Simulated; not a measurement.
## Sb started on a Ga site and a Ga vacancy, 6.93 Å apart on the ideal sites in zincblende GaAs, 63 atoms, charge +1

All numbers come from an electronic-structure code (PAW, plane waves, no spin–orbit coupling) at the single k point (¼, ¼, ¼) without its symmetry partners. The atoms were relaxed with PBEsol in a fixed cell; other functionals are single points on those atoms unless said otherwise. The valence top and gap of the host come from its small cell on a dense mesh, with the band extrema sought between the mesh points, lined up by the mean potential, PBEsol gap 0.42 eV, r²SCAN gap 0.99 eV. The charge correction uses an assumed dielectric constant of 12.9.

Cell: a = 11.320 Å, b = 11.320 Å, c = 11.320 Å, α = 90.00°, β = 90.00°, γ = 90.00°.

Nearest atoms after relaxation, from the placed atom (for vacancies from the middle of the vacant sites): As at 2.62 Å, As at 2.63 Å, As at 2.63 Å, As at 2.63 Å.

Chemical potentials μ are those of reference phases of the elements at zero temperature by the same functional (the usual solids, diamond for C, grey Sn, and the molecules H2, N2, O2, F2, Cl2, Br2 and S8).

| functional | E(defect) − E(host) − Σ nμ + q·E_VBM (eV) | monopole (eV) | alignment (eV) | formation energy at E_F = VBM (eV) | moment (μB) | wall time, shared host |
| --- | --- | --- | --- | --- | --- | --- |
| PBEsol | 4.17 | 0.14 | -0.06 | 4.25 | 0 (no spin) | 6.3 s on NVIDIA GB200 (relaxation) |
| r²SCAN | 4.90 | 0.14 | -0.06 | 4.98 | 0 (no spin) | 6 s on NVIDIA GB200 |

(1) How does the monopole term follow by hand for this cubic cell?

r²SCAN one-electron levels near the gap (the ten most localised at most), from the host's valence top, not corrected for the charge's images:

| level (eV) | spin | filling | atoms sharing it | element of the atom with most weight |
| --- | --- | --- | --- | --- |
| 0.00 | both | 1.04 | 18.8 | As |
| 0.00 | both | 0.96 | 18.9 | As |
| 0.95 | both | 0.00 | 13.1 | Sb |

The charge may sit partly in a band of the host, at the cell's one k point and not at the band edge; then the formation energy is too high and the charge correction doesn't apply as it stands.

The runs had no spin polarisation though PBEsol leaves holes or close levels at the Fermi level; a state of higher spin may be lower.

All elements are taken at their own reference at once; growth conditions shift these energies, within the limits that competing phases set.

One k point and a cell of this size can leave errors of several tenths of an eV in such numbers.

## Answers

(1) q²·α·e²/(4πε₀)/(2εL) with the Madelung constant α = 2.837 and e²/4πε₀ = 14.40 eV·Å: 1 × 2.837 × 14.40 / (2 × 12.9 × 11.320) = 0.14 eV.
